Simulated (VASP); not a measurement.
**CsH in VASP 6.6.1, single-point calculation**

INCAR

```
NBANDS = 12
LREAL = .FALSE.
NELM = 120
SIGMA = 0.02
LASPH = .TRUE.
EDIFF = 1E-7
GGA = PE
NELECT = 10.5
ENCUT = 520
ADDGRID = .TRUE.
LWAVE = .FALSE.
ISMEAR = -1
ISIF = 2
IMIX = 1
AMIX = 0.1
LCHARG = .FALSE.
PREC = Accurate
IBRION = -1
NSW = 0
```

KPOINTS

```
KPOINTS created by Atomic Simulation Environment
0
Gamma
6 6 6
0 0 0
```

POSCAR

```
Cs H
 1.0000000000000000
    -0.0533596659000000    3.4418149541999998    3.4418149541999998
     3.4418149541999998   -0.0533596659000000    3.4418149541999998
     3.4418149541999998    3.4418149541999998   -0.0533596659000000
 Cs  H
   1   1
Cartesian
 -0.0103699517985248 -0.0103699517985248 -0.0103699517985248
  1.7179375124235250  1.7179375124235250  1.7179375124235248
```

The recommended PBE PAW datasets give the neutral cell 10 valence electrons.

Command

```
mpirun -np 1 vasp_std
```

Q: Predict the outcome of this run.

A: It converged. Results: pressure 3.0 GPa.

OSZICAR

```
N       E                     dE             d eps       ncg     rms          rms(c)
DAV:   1     0.497504310567E+02    0.49750E+02   -0.38982E+03   768   0.673E+02
DAV:   2    -0.223390831525E+00   -0.49974E+02   -0.48186E+02  1004   0.110E+02
DAV:   3    -0.458753077277E+01   -0.43641E+01   -0.43557E+01   972   0.379E+01
DAV:   4    -0.463227091555E+01   -0.44740E-01   -0.44730E-01   884   0.440E+00
DAV:   5    -0.463250416977E+01   -0.23325E-03   -0.23325E-03   996   0.318E-01    0.413E+00
DAV:   6    -0.435056840000E+01    0.28194E+00   -0.37232E-02   896   0.772E-01    0.353E+00
DAV:   7    -0.413568952198E+01    0.21488E+00   -0.45498E-02   844   0.763E-01    0.296E+00
DAV:   8    -0.397538490176E+01    0.16030E+00   -0.30336E-02   868   0.635E-01    0.249E+00
DAV:   9    -0.385668114146E+01    0.11870E+00   -0.23045E-02   832   0.533E-01    0.209E+00
DAV:  10    -0.376940288443E+01    0.87278E-01   -0.17734E-02   844   0.462E-01    0.175E+00
...
DAV:  87    -0.354908996359E+01   -0.21681E-06   -0.14438E-08   476   0.504E-04    0.263E-03
DAV:  88    -0.354909015908E+01   -0.19549E-06   -0.13066E-08   432   0.480E-04    0.248E-03
DAV:  89    -0.354909033578E+01   -0.17670E-06   -0.11847E-08   456   0.458E-04    0.234E-03
DAV:  90    -0.354909049537E+01   -0.15959E-06   -0.10704E-08   404   0.433E-04    0.221E-03
DAV:  91    -0.354909063952E+01   -0.14416E-06   -0.97155E-09   396   0.415E-04    0.209E-03
DAV:  92    -0.354909077001E+01   -0.13048E-06   -0.87837E-09   392   0.393E-04    0.197E-03
DAV:  93    -0.354909088794E+01   -0.11793E-06   -0.79631E-09   396   0.372E-04    0.186E-03
DAV:  94    -0.354909099466E+01   -0.10672E-06   -0.72154E-09   400   0.353E-04    0.176E-03
DAV:  95    -0.354909109114E+01   -0.96483E-07   -0.65460E-09   384   0.335E-04
   1 F= -.35490911E+01 E0= -.35471028E+01  d E =-.397655E-02
```

The cell is charged and sits in a uniform background.

On sound settings PBE gives a gap of 2.87 eV on its mesh and a pressure of 0.2 GPa for the intended cell.

The VASP run behind this (2 atoms in its input) needed 3.3 min on one MPI rank of Intel Xeon Platinum 8488C. The host was shared with other jobs, which can slow a run.
